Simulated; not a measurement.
Kick test of a cell of SiO2

The structure comes from a generated guess, relaxed at this level; another structure or a mixture of phases may lie lower.

Method: DFT PBE, scalar-relativistic, plane waves, PAW. Settings: cutoff 420 eV, Γ-centred mesh 6×6×4 on the computed 12-atom cell, Gaussian smearing of 0.02 eV; no spin polarisation.

The cell below (12 atoms, space group Cc (No. 9)) is relaxed within its symmetry.

```yaml
crystal:
  lattice:
    - [4.37062, -2.57447, 0.00000]
    - [4.37062, 2.57447, 0.00000]
    - [-2.87102, 0.00000, 8.35861]
  atoms:
    - { symbol: Si, position: [0.64880, 0.10121, 0.37589] }
    - { symbol: Si, position: [0.10121, 0.64880, 0.87589] }
    - { symbol: Si, position: [0.26849, 0.73071, 0.25069] }
    - { symbol: Si, position: [0.73071, 0.26849, 0.75069] }
    - { symbol: O, position: [0.50190, 0.38182, 0.27756] }
    - { symbol: O, position: [0.82646, 0.94598, 0.80216] }
    - { symbol: O, position: [0.22028, 0.74828, 0.06356] }
    - { symbol: O, position: [0.74828, 0.22028, 0.56356] }
    - { symbol: O, position: [0.40571, 0.96825, 0.35934] }
    - { symbol: O, position: [0.96825, 0.40571, 0.85934] }
    - { symbol: O, position: [0.94598, 0.82646, 0.30216] }
    - { symbol: O, position: [0.38182, 0.50190, 0.77756] }
```

For the test it was strained at random (σ = 1.5 % a component), the atoms were moved at random (σ = 0.15 Å), and all was relaxed again on a coarse 4×4×2 mesh (in the run’s order of axes) with 0.10 eV smearing, with no symmetry imposed.

Question: Is the structure stable against such a distortion?

Answer: It returns, within 1 meV/atom of the unmoved cell on that mesh and with the same symmetry when read at 0.1 Å (P1 at 0.01 Å, so small strains and shifts remain). So it is stable against the distortions that fit this cell and that this random move excites. Modes that don't fit the cell aren't tested.

Wall time of the runs with 12 atoms in the input, where recorded: PBE single point, 2.6 s; PBE cell relaxation (2 runs), 22 to 46 s each. They ran on 4 threads of Arm Neoverse V1. Launch command: `dft run input.yaml --threads 4 --pin off --max-ram 8192MiB --backend cpu --events-out ev --progress --plain --runs-dir out`. This isn't a like-for-like benchmark. The hosts were shared, and the program was a development build.
